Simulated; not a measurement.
Input and output of a band-structure calculation on AlBSb2, ordered on the zincblende lattice (Cm) with 8 atoms a cell (a plane-wave code, PBE). Cell and atoms come from a relaxation with r2SCAN.

Input file:
```yaml
crystal:
  lattice:
    - [6.6481725274, -2.0021561055, 0.022219053]
    - [6.6481725274, 2.0021561055, 0.022219053]
    - [-1.1859110914, 0.0, 7.027476587]
  atoms:
    - { symbol: B, position: [-0.0034780705, -0.0034780705, -0.0209857485] }
    - { symbol: Al, position: [0.5036950556, 0.5036950556, 0.5015815762] }
    - { symbol: B, position: [0.254991371, 0.254991371, 0.7668239062] }
    - { symbol: Al, position: [0.7461351649, 0.7461351649, 0.246008894] }
    - { symbol: Sb, position: [0.5454558804, 0.5454558804, 0.1477286838] }
    - { symbol: Sb, position: [0.0786511837, 0.0786511837, 0.7166989465] }
    - { symbol: Sb, position: [0.8207462364, 0.8207462364, 0.919258722] }
    - { symbol: Sb, position: [0.3038031786, 0.3038031786, 0.4728850197] }
kpoints:
  mp_grid: { grid: [6, 6, 4] }
  band_path:
    path:
      - [[0.0, 0.0, 0.0], [-0.2732935922787, 0.2732935922787, -1.16219872869e-17]]
      - [[0.2732935922787, 0.7267064077213, 7.068797240513e-17], [0.5, 0.5, 8.620969015346e-17], [0.0, 0.0, 0.0], [0.5, 0.5, -0.5], [0.2662053306652, 0.7337946693348, -0.5]]
      - [[-0.2662053306652, 0.2662053306652, -0.5], [-3.706872836801e-20, -9.582924234105e-20, -0.5], [0.0, 0.0, 0.0]]
      - [[7.873086865399e-18, 0.5, -0.5], [0.0, 0.0, 0.0], [4.17419750993e-19, 0.5, 3.534398620257e-17]]
    npoints: 10
hamiltonian:
  xc: pbe
scf:
  occupations: { method: fermi_dirac, width: 0.02 }
  n_extra_bands: 6
output:
  forces: true
  stress: true
  eigenvalues: true
```

Command: `dft run input.yaml --threads 4 --pin off --max-ram 6451MiB --backend cpu --events-out ev --progress --plain --runs-dir out`.

Problem. What wall time did it need on 4 threads of Arm Neoverse V1 (shared host), and what peak of host memory did it reach?

Solution. About 22 s, with a peak of 0.75 GiB.

The log, with set-up remarks and timings taken out:
```
Pseudopotential: B, paw, valence charge 3, recommended cutoff 420 eV (normal)
Pseudopotential: Al, paw, valence charge 3, recommended cutoff 420 eV (normal)
Pseudopotential: Sb, paw, valence charge 15, recommended cutoff 420 eV (normal)
Functional definition: PBE
  parameter kappa = 0.804
  parameter beta = 0.06672455060314922
  exchange = pbe_x(kappa = kappa, mu = beta*pi^2/3)
  correlation = pbe_c(beta = beta)
Crystal: 8 atoms, lattice volume = 187.186 Å³
Basis set: ecut = 420 eV, 3647 PW (Γ)
Bands: 42, of which v1, the nominal top of the filled ones, is band 36 counted from 1 (35 counted from 0)
Symmetry: 2 space group operations
Space group: Cm (ITA 8)
k-points: 47 of 144 (time reversal used)
Free energy (F): -27322.927091 eV
Internal energy: -27322.927072 eV  (E = F + TS)
E sigma→0 (E₀):  -27322.927082 eV
Entropy (-TS):   -0.000019 eV (-0.002 meV/atom)
Fermi energy:    8.538178 eV
--- Forces (eV/Å), atoms counted from 1 ---
  atom   1  B       0.01045      0.00000      0.02661
  atom   2  Al      0.01616      0.00000    -0.03549
  atom   3  B       0.00102      0.00000      0.02825
  atom   4  Al      0.01362      0.00000    -0.02940
  atom   5  Sb    -0.05914      0.00000    -0.09744
  atom   6  Sb      0.04699      0.00000      0.08442
  atom   7  Sb      0.02081      0.00000    -0.06772
  atom   8  Sb    -0.04990      0.00000      0.09074
--- Stress (GPa, compression-positive) ---
        1.120637       0.000000       0.027960
        0.000000       1.086518       0.000000
        0.027959       0.000000       1.206360
  P = ⅓ Tr σ = 1.1378 GPa (11.378 kbar)
--- Band table (eV; the first three rows and the last of 47) ---
  k-point 0: bands = […, 5.7093, 6.7096, 7.4365, 7.9452, 8.0113, 8.4336, 8.7803, 9.1027, 10.0584, 10.3085, …]
  k-point 1: bands = […, 5.7430, 5.8149, 6.6441, 7.3339, 7.6122, 8.0512, 9.2505, 9.5166, 10.4703, 10.6981, …]
  k-point 2: bands = […, 5.4613, 5.9289, 6.5352, 6.9063, 7.2644, 7.6930, 9.4386, 9.6134, 10.5128, 10.6900, …]
  k-point 46: bands = […, 5.4236, 5.9572, 6.1541, 6.3853, 7.3415, 8.0364, 9.1331, 9.5073, 10.2051, 10.7120, …]
```

The rows of the band table are 0: (0, 0, 0) = Γ, 1: (0, 0, 1/4), 2: (0, 0, -1/2) = A, 46: (-1/2, -1/2, -1/2) = M₂.

Levels along the path, in eV from the valence top (v1 is the last filled band, c1 the first empty one):
```
point  distance (1/Å)     v3     v2     v1    c1    c2
    Γ            0.00  -0.49  -0.42   0.00  0.35  0.67
    ·            0.43  -2.46  -2.04  -0.81  1.82  2.04
    C            0.86  -2.73  -2.48  -1.69  1.22  1.43
   C₂            0.86  -2.73  -2.48  -1.69  1.22  1.43
    ·            1.14  -2.36  -1.90  -1.75  1.14  1.83
    ·            1.50  -1.20  -0.89  -0.61  0.33  0.51
   Y₂            1.57  -1.16  -0.77  -0.46  0.21  0.39
    ·            1.76  -0.86  -0.85  -0.31  0.28  0.68
    ·            2.00  -0.58  -0.46  -0.01  0.34  0.70
    Γ            2.05  -0.49  -0.42   0.00  0.35  0.67
    ·            2.29  -1.12  -0.96  -0.10  0.61  0.94
    ·            2.59  -1.96  -1.10  -0.38  0.65  1.09
   M₂            2.65  -2.05  -1.09  -0.40  0.70  1.07
    ·            2.94  -2.25  -1.85  -1.61  1.20  1.89
    ·            3.31  -2.72  -2.12  -1.79  0.69  0.78
    D            3.38  -2.54  -2.14  -1.80  0.64  0.70
   D₂            3.38  -2.54  -2.14  -1.80  0.64  0.70
    ·            3.63  -2.29  -1.65  -1.64  0.80  1.19
    ·            4.05  -1.86  -1.38  -0.81  1.55  1.68
    A            4.22  -1.53  -1.17  -0.74  1.01  1.18
    ·            4.35  -1.15  -1.12  -0.59  0.93  1.16
    ·            4.57  -0.78  -0.52  -0.08  0.49  0.83
    Γ            4.66  -0.49  -0.42   0.00  0.35  0.67
   L₂            4.66  -2.50  -1.66  -1.56  0.49  0.69
    ·            4.85  -2.41  -2.06  -1.70  0.92  0.97
    ·            5.30  -1.77  -1.01  -0.91  1.29  1.71
    Γ            5.58  -0.49  -0.42   0.00  0.35  0.67
    ·            5.74  -0.99  -0.65  -0.55  0.86  1.28
    ·            6.15  -2.59  -2.42  -1.39  1.31  2.06
   V₂            6.40  -3.14  -2.32  -1.99  1.78  2.14
```

The PBE gap is indirect, 0.21 eV (Γ to Y₂), below the direct gap of 0.35 eV at Γ. With the atoms held, the mean pressure is +1.14 GPa (compression positive). The largest force is 0.11 eV/Å.

The cell comes from a prototype generator: it can be a known phase or a hypothetical one. Spin polarisation is off.

Spin-orbit coupling is left out, which matters wherever the heavy atoms make up the band edges.
